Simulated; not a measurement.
**Ge2Pt under strain: 73Ge nuclear quadrupole resonance**

Cell: an entry of the Crystallography Open Database (COD), relaxed with PBE at fixed cell and then changed (z compressed by 2 %, ions relaxed).

```
Ge Pt
1.0
     5.77900    0.00000    0.00000
     0.00000    6.19700    0.00000
     0.00000    0.00000    2.85572
Ge Pt
4 2
Direct
  0.16335 0.62858 0.00000
  0.83665 0.37142 0.00000
  0.33665 0.12858 0.50000
  0.66335 0.87142 0.50000
  0.00000 0.00000 0.00000
  0.50000 0.50000 0.50000
```

Sites (sets of like atoms) are named by element and the number of their first atom in this list.

Computed with an electronic-structure code: DFT, PBE, plane waves and PAW, scalar-relativistic, 420 eV cutoff, Γ-centred 8×8×16 k-points, Fermi–Dirac smearing 0.05 eV.

73Ge: I = 9/2, Q = -196.0 mb (year-2017 value). Static lattice, zero field.

(1) The simulated lines lie at 3.60, 4.36, 5.48, 7.55, 7.96 MHz. What are |C_Q|, η and |V_zz| at Ge?

Answers

(1) For I = 9/2 and η = 0 the lines are |C_Q|/24 times 1, 2, 3 and 4; η shifts the lowest up most. At large η the states mix, and weaker lines appear at sums of the main ones; lines under 5 % of the strongest are left out. Here |C_Q| = 46.3 MHz, η = 0.51 and |V_zz| = 9.76 × 10²¹ V/m². The calculation gives V_zz positive; the lines don't show the sign. The site has 3 Ge at 2.47–2.86 Å, 3 Pt at 2.49–2.54 Å.

The run finds no gap above 0.1 eV (a metal, or nearly one), so the gradients can move by 10 % or more with the k-mesh. Without spin–orbit coupling the gradients at and beside Pt can be off by some per cent, at some sites by more. At this changed cell the PBE pressure is 9 GPa.

The relaxation (3 steps) took 46 s of wall time (46 s of CPU time) and 1.3 GiB at its peak, on 1 thread of AMD EPYC 9R45 (Zen 5) (x86_64; 16 cores open to the job, memory cap 3.0 GiB, no GPU), a shared host with a load of 0.2 a core.
